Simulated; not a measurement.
TlHg₃S₂: a bulk modulus from differences

It was reached by relaxing an invented guess, and it needn't be the stable form of this composition.

All numbers below come from DFT PBE, scalar-relativistic, plane waves, PAW. Settings of the last relaxation (6-atom cell): 420 eV, 12×12×4 k points, Gaussian smearing of 0.10 eV, no spin polarisation.

```cif
data_structure
_symmetry_space_group_name_H-M 'P-3m1'
_symmetry_Int_Tables_number 164
_cell_length_a 4.1478
_cell_length_b 4.1478
_cell_length_c 10.4667
_cell_angle_alpha 90.000
_cell_angle_beta 90.000
_cell_angle_gamma 120.000
_cell_volume 155.95
loop_
_atom_site_label
_atom_site_type_symbol
_atom_site_symmetry_multiplicity
_atom_site_Wyckoff_symbol
_atom_site_fract_x
_atom_site_fract_y
_atom_site_fract_z
_atom_site_occupancy
Tl1 Tl 1 a 0.00000 0.00000 0.00000 1
Hg1 Hg 2 d 0.33333 0.66667 0.68396 1
Hg2 Hg 1 b 0.00000 0.00000 0.50000 1
S1 S 2 d 0.66667 0.33333 0.79700 1
```

The cell was set to several volumes, with shape and atoms relaxed at each where symmetry leaves them free. Pressure is positive in compression, and energies count from the lowest row. No row has a gap on its mesh.

```tsv
row	V (Å³/atom)	P (GPa)	ΔE (meV/atom)
1	22.872	5.35	48.6
2	23.652	?	?
3	24.431	2.40	10.9
4	25.211	1.09	2.5
5	25.991	-0.01	0.0
6	26.771	-0.92	2.4
7	27.550	-1.65	8.7
8	28.590	-2.38	22.0
```

Problem. Find B = −V·ΔP/ΔV from rows 4 and 6 and from rows 1 and 3, and from the two its slope B′ and its value B0 at zero pressure.

Solution. Rows 4 and 6 give −(25.211 + 26.771)/2 × (-0.92 − (1.09))/(26.771 − 25.211) = 33.5 GPa at a mean pressure of 0.09 GPa. Rows 1 and 3 give −(22.872 + 24.431)/2 × (2.40 − (5.35))/(24.431 − 22.872) = 44.8 GPa at a mean pressure of 3.88 GPa. So B′ = (44.8 − 33.5)/(3.88 − (0.09)) = 2.98 and B0 = 33.5 − 2.98 × (0.09) = 33.2 GPa. A third-order Birch–Murnaghan fit to all the energies gives B0 = 32.6 GPa and B′ = 4.6.

Problem. Estimate the pressure and energy of row 2.

Solution. From row 5, V0 = 25.991 × (1 + (-0.01)/33.2) = 25.983 Å³/atom. Murnaghan's form P = (B0/B′)·[(V0/V)^B′ − 1] gives (33.2/2.98) × [(25.983/23.652)^2.98 − 1] = 3.60 GPa; the computed pressure is 3.87 GPa, so the estimate is off by -0.27 GPa. The work of compression from row 3, with the mean of the two pressures, gives ΔE = 10.9 + (3.60 + 2.40)/2 × (24.431 − 23.652)/160.2 × 1000 = 25.5 meV/atom (1 eV/Å³ = 160.2 GPa); the computed value is 26.1 meV/atom.

Spin–orbit coupling, which can matter for Hg and Tl, is left out. An odd number of electrons in the primitive cell allows no gap without spin; a larger cell or a magnetic state could open one. All volumes keep the k mesh of the relaxed cell. Symmetry constrained the relaxation, so the result can be a saddle point.

Wall times with 6 atoms in the input, where recorded: PBE cell relaxation (2 runs), 20 to 94 s each; PBE fixed-volume relaxation (7 runs), 83 s to 2 min each. They ran on one thread of Arm Neoverse V2. Launch command: `dft run input.yaml --threads 1 --pin off --max-ram 2560MiB --backend cpu --events-out ev --progress --plain --runs-dir out`. Each time covers all that its run computed. The hosts were shared, and the program was a development build.
